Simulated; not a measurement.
Relaxed free-standing sheet of GaPH2 (a trial structure of the chair type):

```
CELL_PARAMETERS angstrom
3.87787 0.00000 0.00000
-1.93893 3.35833 0.00000
0.00000 0.00000 32.00000
ATOMIC_POSITIONS crystal
Ga 0.33333 0.66667 0.51235
P 0.66667 0.33333 0.48789
H 0.33333 0.66667 0.56099
H 0.66667 0.33333 0.44346
```

Computed with DFT PBE+D3(BJ), scalar-relativistic, plane waves, PAW. Settings: cutoff 420 eV, Γ-centred mesh 9×9×1 on the computed 4-atom cell, Gaussian smearing of 0.02 eV; no spin polarisation. No periodic images along c.

```yaml
Band_gap_on_the_sampled_k_points: 2.49 eV
Least_direct_gap: 2.49 eV (the gap is direct)
Ionisation_potential_from_the_Kohn-Sham_band_edge: 6.20 eV (top face), 4.60 eV (bottom face)
Electron_affinity_from_the_Kohn-Sham_band_edge: 3.71 eV (top face), 2.11 eV (bottom face)
Bader_charges_e: Ga1 0.91, P2 -0.12, H3 -0.32, H4 -0.47
```

The PBE+D3(BJ) single point behind this (4 atoms in its input) took 88 s (wall time) on one thread (processor not recorded). The program was a development build.
